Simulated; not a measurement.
input.yaml

```yaml
crystal:
  lattice:
    - [3.6119528465, 0.0, 0.0]
    - [0.0, 3.6119528465, 0.0]
    - [0.0, 0.0, 3.6119528465]
  atoms:
    - { symbol: Ca, position: [0.0, 0.0, 0.0] }
hamiltonian:
  xc: pbe
  pseudopotentials:
    kind: paw
    paw:
      Ca: "pseudopotentials/Ca.paw"
basis:
  ecutwfc: 420
  fft_grid_basis: typed
kpoints:
  mp_grid: { grid: [9, 9, 9], shift: [0, 0, 0] }
magnetization:
  spin_polarized: false
scf:
  occupations: { method: fermi_dirac, width: 0.1 }
relax:
  max_steps: 60
  f_tol: 0.01
  cell: {}
```

Output

```
Engine: dft, x86_64-unknown-linux-gnu
Pseudopotentials: kind: paw
Pseudopotential: Ca, paw, valence charge 10, recommended cutoff 420 eV (normal) 
Functional definition: PBE
  parameter kappa = 0.804
  parameter beta = 0.06672455060314922
  exchange = pbe_x(kappa = kappa, mu = beta*pi^2/3)
  correlation = pbe_c(beta = beta)
Crystal: 1 atoms, lattice volume = 47.122 Å³
Basis set: ecut = 420 eV, 925 PW (Γ), exchange–correlation on 50×50×50 points (8 copies of the dense FFT grid, shifted against one another)
Bands: 9, of which v1, the nominal top of the filled ones, is band 5 counted from 1 (4 counted from 0)
Symmetry: 48 space group operations
Space group: Pm-3m (ITA 221), of the structure as read, at distance tolerance 3.6e-5 Å
k-points: 35 of 729
Non-local potential: Ca, projectors of the file, l = 0: 3, l = 1: 2, l = 2: 2
PAW form: soft (Blöchl's): semilocal exchange-correlation on the pseudo side does not see the compensation charge
PAW one-centre angular grid: Ca, 110 points (default); XC on 64 Gauss nodes
Initial density: superposition of atomic densities (neutral atoms: chi_scale 0, normalization atom), corrected by the library's trained network
Initial wavefunctions: pseudopotential atomic-orbital guess
Functional: x = pbe(κ = 0.804, μ = 0.2195149727645171), c = pbe(β = 0.06672455060314922)
SCF iter   1: F=—  HF=-1816.473457 eV  |F-HF|=—  |Δ(HF+E_count)|=         —  Δρ=2.17e-3  dr2=4.17e-3  ethr=1.77e-3  ⟨swp⟩=5.5  Hψ=2508  notcnv=0
SCF iter   2: F=—  HF=-1816.473545 eV  |F-HF|=—  |Δ(HF+E_count)|=   8.78e-5  Δρ=1.46e-3  dr2=2.02e-3  ethr=4.17e-5  ⟨swp⟩=1.0  Hψ=596  notcnv=0
SCF iter   3: F=—  HF=-1816.473524 eV  |F-HF|=—  |Δ(HF+E_count)|=   2.07e-5  Δρ=3.70e-4  dr2=1.59e-4  ethr=2.02e-5  ⟨swp⟩=1.4  Hψ=331  notcnv=0
SCF iter   4: F=—  HF=-1816.473476 eV  |F-HF|=—  |Δ(HF+E_count)|=   4.77e-5  Δρ=7.53e-5  dr2=1.24e-6  ethr=1.59e-6  ⟨swp⟩=3.0  Hψ=511  notcnv=0
SCF iter   5: F=—  HF=-1816.473456 eV  |F-HF|=—  |Δ(HF+E_count)|=   2.09e-5  Δρ=1.17e-5  dr2=1.54e-7  ethr=1.24e-8  ⟨swp⟩=2.9  Hψ=529  notcnv=0
SCF iter   6: F=-1816.473456 eV  HF=-1816.473456 eV  |F-HF|=1.45e-9  |Δ(HF+E_count)|=   5.80e-8  Δρ=1.74e-6  dr2=2.27e-9  ethr=1.00e-9  ⟨swp⟩=3.8  Hψ=849  notcnv=0
SCF 1 converged in 6 iterations: F = -1816.473456 eV  dr2 = 2.27e-9
relax step   1: F+E_penalty+E_count = -1816.47345556 eV  Δ(F+E_penalty+E_count) = +0.000e0 eV  max|allowed force component| = 0.000e0 eV/Å  Δτ_max = 0.0000 Å  P = -0.649 GPa  Ω = 47.122 Å³  (6 SCF iters, dr2 threshold 1.00e-7 eV, accepted)
Crystal: 1 atoms, lattice volume = 46.202 Å³
...
relax step   3: F+E_penalty+E_count = -1816.48024392 eV  Δ(F+E_penalty+E_count) = -3.510e-3 eV  max|allowed force component| = 0.000e0 eV/Å  Δτ_max = 0.0000 Å  P = +0.042 GPa  Ω = 43.800 Å³  energy of the carried Pulay correction = +1.249e-4 eV  (4 SCF iters, dr2 threshold 1.00e-7 eV, accepted)
Basis set: ecut = 420 eV, 847 PW (Γ), exchange–correlation on 48×48×48 points (8 copies of the dense FFT grid, shifted against one another)
Initial wavefunctions: pseudopotential atomic-orbital guess (no wavefunctions were taken with the density)
iter 1 solved again at ethr=3.14e-8 eV; its pass at ethr=3.10e-3 eV (dr2=3.14e-6 eV) is discarded
SCF iter   1: F=—  HF=-1816.480163 eV  |F-HF|=—  |Δ(HF+E_count)|=         —  Δρ=7.67e-5  dr2=3.56e-7  ethr=3.14e-8  ⟨swp⟩=3.2  Hψ=3537  notcnv=0
SCF iter   2: F=—  HF=-1816.480125 eV  |F-HF|=—  |Δ(HF+E_count)|=   3.77e-5  Δρ=3.70e-5  dr2=7.68e-8  ethr=3.56e-9  ⟨swp⟩=1.1  Hψ=324  notcnv=0
SCF iter   3: F=—  HF=-1816.480125 eV  |F-HF|=—  |Δ(HF+E_count)|=   3.11e-8  Δρ=1.91e-6  dr2=1.06e-9  ethr=7.68e-10  ⟨swp⟩=1.8  Hψ=428  notcnv=0
SCF iter   4: F=—  HF=-1816.480125 eV  |F-HF|=—  |Δ(HF+E_count)|=  3.68e-10  Δρ=4.38e-7  dr2=2.13e-11  ethr=1.06e-11  ⟨swp⟩=2.0  Hψ=507  notcnv=0
SCF iter   5: F=-1816.480125 eV  HF=-1816.480125 eV  |F-HF|=1.14e-12  |Δ(HF+E_count)|=  2.84e-11  Δρ=1.27e-7  dr2=2.53e-12  ethr=1.00e-12  ⟨swp⟩=4.8  Hψ=1033  notcnv=0
SCF 4 converged in 5 iterations: F = -1816.480125 eV  dr2 = 2.53e-12
relax step   4: F+E_penalty+E_count = -1816.48012522 eV  Δ(F+E_penalty+E_count) = +1.187e-4 eV  max|allowed force component| = 0.000e0 eV/Å  Δτ_max = 0.0000 Å  P = +0.041 GPa  Ω = 43.800 Å³  stress off target by 4.09e-2 GPa  SCF on the basis re-selected at this cell (its energy is not comparable with the rows above)  (5 SCF iters)
basis re-selected at this cell: Δ(F+E_penalty+E_count) = +1.187e-4 eV, ΔP = -0.001 GPa vs the last step (what re-selecting the basis moved, of the pressure what is left beyond the Pulay correction that the steps carried, after the strain that the cell walked since its last selection, with what the two solves' SCF thresholds leave and, on support functions, any second-order correction that the steps lacked; it is no measure of the basis error at this ecutwfc). The dense FFT grid was sized anew with the basis: this SCF ran on 24×24×24 points, the steps before it on 25×25×25, so part of this shift can come from that change (see relax.cell in the input reference). This SCF's stress stands 4.09e-2 GPa from its target on what of the cell is left free (relax.cell.stress_tol is 5.00e-2 GPa) and its largest allowed force component is 0.00e0 eV/Å (relax.f_tol is 1.00e-2 eV/Å): within both
SCF converged after 5 iterations
Free energy (F): -1816.480125 eV
Harris-Foulkes:  -1816.480125 eV  (|F-HF|=1.14e-12)
Internal energy: -1816.441444 eV  (E = F + TS)
E sigma→0 (E₀):  -1816.460785 eV
Entropy (-TS):   -0.038681 eV (-38.681 meV/atom)
Fermi energy:    4.606156 eV
--- Per-component energies (eV) ---
  E_band       = -180.119413
  E_kinetic    = 275.746813
  E_local      = -878.845143  (includes V_loc(G=0)·N_el)
  E_nonlocal   = 63.784873
  E_hartree    = 296.494407
  E_xc         = -135.826866
  E_vxc        = -169.298309  (∫ρ·V_xc dr)
  E_paw        = -858.274047  (= ΣΔE_a)
  E_vpaw       = -64.496489  (= ΣTr[D̂ρ^β])
  E_aug_tail   = -0.000006  (compensation charges beyond the density's cutoff)
  E_ewald      = -579.521474
  E_smearing   = -0.038681  (= −TS)
  E_closure    = -0.000000  (closes the sum)
  Σ components = -1816.480125   (vs F -1816.480125, Δ=0.00e0)
--- Forces (eV/Å), atoms counted from 1 ---
  atom   1  Ca     0.00000000     0.00000000     0.00000000
  max |Σ_I F_I| component: 2.05e-33 eV/Å
--- Stress (GPa, compression-positive) ---
        0.040851       0.000000       0.000000
        0.000000       0.040851      -0.000000
        0.000000      -0.000000       0.040851
  P = ⅓ Tr σ = 0.0409 GPa (0.409 kbar)
--- Relaxed structure (3 steps of the walk, 3 accepted, 1 SCFs on fresh bases) ---
  F+E_penalty+E_count = -1816.48012522 eV   max|allowed force component| = 0.000e0 eV/Å   (the final SCF, on the basis selected at the relaxed cell)
  cell:  # Å, volume = 43.7997 Å³
    - [3.5249839455396184, 1.7333369499485123e-33, 1.925929944387236e-34]
    - [4.49383653690355e-34, 3.5249839455396184, 6.419766481290786e-35]
    - [7.061743129419864e-34, 6.419766481290786e-35, 3.5249839455396184]
  atoms:
    - { symbol: Ca, position: [0.0, 0.0, 0.0] }
```

Timing: the PBE relaxation behind this needed 5.2 s on one thread (processor not recorded). The program was a development build.
